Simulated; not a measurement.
**ScBi (rocksalt structure)**

The computed numbers are results of PBE, scalar-relativistic (no spin polarisation) in a plane-wave PAW code at 420 eV, 10×10×10 k-mesh, Gaussian smearing of 0.05 eV. The datasets are the program's generated set soft_2.

```cif
data_structure
_symmetry_space_group_name_H-M 'Fm-3m'
_symmetry_Int_Tables_number 225
_cell_length_a 6.0299
_cell_length_b 6.0299
_cell_length_c 6.0299
_cell_angle_alpha 90.000
_cell_angle_beta 90.000
_cell_angle_gamma 90.000
_cell_volume 219.24
loop_
_atom_site_label
_atom_site_type_symbol
_atom_site_symmetry_multiplicity
_atom_site_Wyckoff_symbol
_atom_site_fract_x
_atom_site_fract_y
_atom_site_fract_z
_atom_site_occupancy
Sc1 Sc 4 b 0.50000 0.00000 0.00000 1
Bi1 Bi 4 a 0.00000 0.00000 0.00000 1
```

This is a trial structure made by placing the elements on a prototype's sites, so it needn't be the stable form.

The cell above was scaled in volume, its shape and atoms being fixed by the lattice's symmetry. Energies are counted from the cell above.

Cell and atoms are those of this level's equilibrium.

| V (Å³/atom) | ΔE (meV/atom) | P from the stress (GPa) |
| --- | --- | --- |
| 25.898 | 16.71 | 3.73 |
| 26.309 | 8.59 | 2.60 |
| 26.857 | 2.07 | 1.23 |
| 27.405 | 0.00 | 0.00 |
| 27.953 | 1.95 | -1.11 |
| 28.501 | 7.52 | -2.11 |
| 29.323 | 21.87 | -3.43 |
| 30.146 | 42.45 | -4.54 |

Question: Do the energies and the pressures agree? Compare −ΔE/ΔV between neighbouring points (1 meV/Å³ = 0.1602 GPa) with the mean of their pressures.

Answer: 
| interval (Å³/atom) | −ΔE/ΔV (GPa) | mean P (GPa) |
| --- | --- | --- |
| 25.90 to 26.31 | 3.2 | 3.2 |
| 26.31 to 26.86 | 1.9 | 1.9 |
| 26.86 to 27.41 | 0.6 | 0.6 |
| 27.41 to 27.95 | -0.6 | -0.6 |
| 27.95 to 28.50 | -1.6 | -1.6 |
| 28.50 to 29.32 | -2.8 | -2.8 |
| 29.32 to 30.15 | -4.0 | -4.0 |
They differ by 0.03 GPa at most.

Question: What do the two routes give for V0, B0 and B0′?

Answer: A third-order Birch–Murnaghan fit of the energies: V0 = 27.40 Å³/atom, B0 = 59 GPa, B0′ = 4.3. A polynomial of P in ln V, with B = −dP/d ln V at P = 0: V0 = 27.40 Å³/atom, B0 = 59 GPa, B0′ = 4.3.

B0·V0 = 58.6 GPa × 27.40 Å³ = 10.03 eV/atom sets the scale: near the minimum ΔE ≈ ½ B0 V0 x², with x = V/V0 − 1, and a pressure of 0.6 GPa squeezes the volume by about 1 %. At the ends of the curve: x = −5.5 % predicts 15.1 meV/atom and the run gives 16.7; x = +10.0 % predicts 50.2 meV/atom and the run gives 42.4. The curve is steeper than the parabola on the compressed side and flatter on the expanded side: the bulk modulus rises with pressure.

Spin–orbit coupling, which matters for such heavy elements, is left out. The run is a metal.

Run times: 8 of the runs behind this (PBE single point; inputs of 2 atoms) took 1.2 to 11 s of wall time each (median 1.2 s), on 2 threads of Arm Neoverse V1. Launch command: `dft run input.yaml --threads 2 --pin off --max-ram 2662MiB --backend cpu --events-out ev --progress --plain --runs-dir out`. The hosts were shared with other jobs. The program was a development build.
